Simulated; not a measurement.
A strain series on ZrS2 (CdI2 type): uniaxial along x, other directions held

ZrS2 (CdI2 type), relaxed with r2SCAN+rVV10, then strained (uniaxial along x, other directions held; changes of length per length, axes as in the cell below) with the atoms relaxed again within the symmetry that is left. Space group P-3m1 (No. 164), trigonal; a = 3.674 Å, c = 5.857 Å in the conventional setting, 22.83 Å³ an atom. Zr is surrounded by 6 S at 2.57 Å; S is surrounded by 3 Zr at 2.57 Å. Spin-unpolarised throughout; all numbers are computed.

```xyz
3
Lattice="3.6744 0.0000 0.0000 -1.8372 3.1821 0.0000 0.0000 0.0000 5.8569" Properties=species:S:1:pos:R:3 pbc="T T T"
Zr    0.0000    0.0000    0.0000
S     0.0000    2.1214    1.4421
S     1.8372    1.0607    4.4147
```

Gaps are the least over each mesh (PBE 12×12×4, r2SCAN 12×12×4, HSE06 6×6×4 when unstrained) and the special points, which keep their unstrained names.

```csv
strain (%),"gap, PBE (eV)","gap, r2SCAN (eV)","gap, HSE06 (eV)","edges, HSE06"
-4.97,0.433,0.732,1.166,Γ → L
-0.5,0.849,1.152,1.633,"(-0.089, 0.042, 0) → L"
0.0,0.877,1.181,1.667,Γ–M (0.17) → L
+2.13,0.925,1.227,1.720,Γ–M (0.17) → L
```

Between zero and the nearest strains the slope of the HSE06 gap against strain is +0.066 eV per percent for negative and +0.025 for positive strain.

Where an edge lies off the special points, it is a point of the mesh or the k point where a search put PBE's edge or least direct gap, reused for the other functionals, whose own edges may lie a little apart.

Coordinates of k points refer to the reciprocal vectors of the primitive cell of the runs.

The meshes of the hybrids are coarse, so their gaps aren't converged to the digits shown.

Wall-clock times with 3 atoms in the input: PBE single point (4 runs), 2.1 to 5.4 s each; r2SCAN single point (4 runs), 7.1 to 13 s each; HSE06 single point (4 runs), 54 s to 1.8 min each. They ran on 2 to 4 threads of Arm Neoverse V1 or Intel Xeon Platinum 8488C (Sapphire Rapids), where recorded. Each time covers all that its run computed. Some hosts were shared, so the times are rough. The program was a development build.
